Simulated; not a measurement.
**O started in the widest void in monoclinic HfO2, 97 atoms, charge 0 (first site at 0.556, 0.282, 0.501 in fractions of the cell)**

All numbers come from an electronic-structure code (PAW, plane waves, no spin–orbit coupling) at the single k point (¼, ¼, ¼) without its symmetry partners. The atoms were relaxed with PBEsol in a fixed cell; other functionals are single points on those atoms unless said otherwise. The valence top and gap of the host come from its small cell on a dense mesh, with the band extrema sought between the mesh points, lined up by the mean potential, PBEsol gap 3.97 eV, HSE06 gap 5.67 eV, r²SCAN gap 4.58 eV.

Cell: a = 10.192 Å, b = 10.353 Å, c = 10.541 Å, α = 90.00°, β = 99.61°, γ = 90.00°.

Nearest atoms after relaxation, from the placed atom (for vacancies from the middle of the vacant sites): O at 1.48 Å, Hf at 2.15 Å, Hf at 2.21 Å, Hf at 2.25 Å, O at 2.39 Å, O at 2.58 Å, O at 2.62 Å, O at 2.62 Å.

Chemical potentials μ are those of reference phases of the elements at zero temperature by the same functional (the usual solids, diamond for C, grey Sn, and the molecules H2, N2, O2, F2, Cl2, Br2 and S8).

```tsv
functional	E(defect) − E(host) − Σ nμ + q·E_VBM (eV)	monopole (eV)	alignment (eV)	formation energy at E_F = VBM (eV)	moment (μB)	wall time, shared host
PBEsol	1.52	0.00	0.00	1.52	0 (no spin)	46 s on NVIDIA GB300 (relaxation)
```

Task: Estimate the formation energy and moment that HSE06 gives on these atoms.

Result: 1.96 eV at E_F = VBM, moment 0 (no spin). r²SCAN gives 1.76 eV.

HSE06 one-electron levels near the gap (the ten most localised at most), from the host's valence top:

| level (eV) | spin | filling | atoms sharing it | element of the atom with most weight |
| --- | --- | --- | --- | --- |
| -0.16 | both | 2.00 | 19.9 | O |
| -0.10 | both | 2.00 | 22.8 | O |
| 0.01 | both | 2.00 | 11.2 | O |
| 5.92 | both | 0.00 | 60.3 | spread |
| 5.95 | both | 0.00 | 52.0 | spread |

r²SCAN one-electron levels near the gap (the ten most localised at most), from the host's valence top:

```
level (eV)  spin  filling  atoms sharing it  element of the atom with most weight
     -0.29  both     2.00              21.8                                     O
     -0.15  both     2.00              21.0                                     O
     -0.10  both     2.00              22.5                                     O
      0.07  both     2.00               9.1                                     O
      4.66  both     0.00               6.3                                     O
      4.81  both     0.00              64.9                                spread
      4.88  both     0.00              64.7                                spread
```

All elements are taken at their own reference at once; growth conditions shift these energies, within the limits that competing phases set.

One k point and a cell of this size can leave errors of several tenths of an eV in such numbers.
